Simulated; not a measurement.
**Polymorphs of Ge₂As₃**

The calculation used an electronic-structure code, DFT PBE, scalar-relativistic, plane waves, PAW. All cells share a 420 eV cutoff and Γ-centred k meshes spaced at most about 0.3 Å⁻¹ (about 0.25 or finer for metals, 2π included). No spin polarisation.

Energies over the elements count from the elements' standard structures at the same level, with no fitted energy shifts.

These are static total energies at zero pressure. The comparison covers the computed candidates alone. No dispersion correction is applied, so the spacing and binding between layers, chains or molecules are poorly described (P6/mmm), and this can change margins and order among such cells. In P1, R-3m, P-3m1, P4/mmm at 20.4 Å³/atom, P4/mmm at 27.8 Å³/atom and others an odd number of electrons in the primitive cell allows no gap without spin; a larger cell or a magnetic state could open one. The reference form of As is held partly by dispersion forces, which this level lacks.

Invented guesses were relaxed alike, and ends that match in structure were merged. ΔE counts from the first row. Coordination counts As atoms around Ge (those within 1.25 times the shortest such distance or 1.15 times the sum of covalent radii, 1.27 where that leaves under three; a plus sign parts nearer from farther groups; the shortest distance is added where it exceeds 1.18 times the sum of covalent radii; a slash parts the counts of unlike sites). The ends were matched against large subsets of the Crystallography Open Database and the Materials Project, so a missing match doesn't prove that a structure is unreported.

| # | reached from | type and space group | atoms | Å³/atom | coordination | ΔE (meV/atom) | gap on mesh (eV) | in databases |
| --- | --- | --- | --- | --- | --- | --- | --- | --- |
| 1 | a relaxed cell, shaken at random and relaxed again | P1 (No. 1) | 5 | 24.5 | Ge 3/3+1 | 0 | 0.00 | no match |
| 2 | Bi2Te3 type (R-3m) | tetradymite, R-3m (No. 166) | 5 | 20.3 | Ge 6 | 31 | 0.00 | no match |
| 3 | A-type sesquioxide type (P-3m1) | P-3m1 (No. 164) | 5 | 23.9 | Ge 4 | 170 | 0.00 | no match |
| 4 | Mg3P2 type (Pn-3m) | Pn-3m (No. 224) | 10 | 24.4 | Ge 6 | 289 | 0.00 | no match |
| 5 | random cell | P4/mmm (No. 123) | 5 | 20.4 | Ge 4 from 2.9 Å | 311 | 0.00 | no match |
| 6 | Zr3Cd2 type (Pmmm), changed on relaxing | P4/mmm (No. 123) | 5 | 27.8 | Ge 4/8+8 from 3.6 Å | 524 | 0.00 | no match |
| 7 | random cell | P6/mmm (No. 191) | 5 | 28.7 | Ge 1 | 579 | 0.00 | no match |

The lowest: Space group P1 (No. 1), triclinic, a = 4.803 Å, b = 5.129 Å, c = 5.686 Å, α = 83.0°, β = 65.8°, γ = 73.3°. Ge on its first site has 3 As at 2.51–2.54 Å and 1 Ge at 2.55 Å; Ge on its second site has 3 As at 2.53–2.69 Å, 1 Ge at 2.55 Å and 1 As at 3.16 Å; As on its first site is surrounded by 2 Ge at 2.51–2.53 Å and 1 As at 2.51 Å; As on its second site is surrounded by 1 As at 2.47 Å and 3 Ge at 2.53–2.69 Å; As on its third site is surrounded by 2 As at 2.47–2.51 Å and 1 Ge at 2.54 Å. Its energy over the elements is +0.09 eV/atom. It can't be a ground state, since the elements alone are lower. An observed structure of this formula, if there is one, may be missing.

```
CELL_PARAMETERS angstrom
4.80341 0.00000 0.00000
1.47041 4.91361 0.00000
2.33029 0.02486 5.18620
ATOMIC_POSITIONS crystal
Ge 0.79583 0.69050 0.71383
Ge 0.36393 0.46899 0.41675
As 0.34893 0.48194 0.97545
As 0.53221 0.92771 0.41258
As 0.95910 0.93086 0.98139
```

The second: Space group R-3m (No. 166), trigonal, a = 3.837 Å, c = 23.937 Å. Ge is surrounded by 6 As at 2.70–2.79 Å; As on a site of symmetry -3m has 6 Ge at 2.70 Å; around As on a site of symmetry 3m lie 3 As at 2.68 Å and 3 Ge at 2.79 Å. Counting As atoms around Ge, the first has Ge 3/3+1 and the second has Ge 6. The first holds Ge–Ge pairs (shortest 2.55 Å) and As–As units of three or more atoms (shortest 2.47 Å); in the second the shortest Ge–Ge distance is 3.79 Å and the shortest As–As distance is 2.68 Å, near bonding range too. Shaken at random and relaxed again, row 6 falls into row 1, 0.52 eV/atom lower, so it is a saddle point or a shallow minimum. Cells without such a test can be saddle points. Some structure types and database cells were kept out of the candidates from the start, so a known form may be missing.
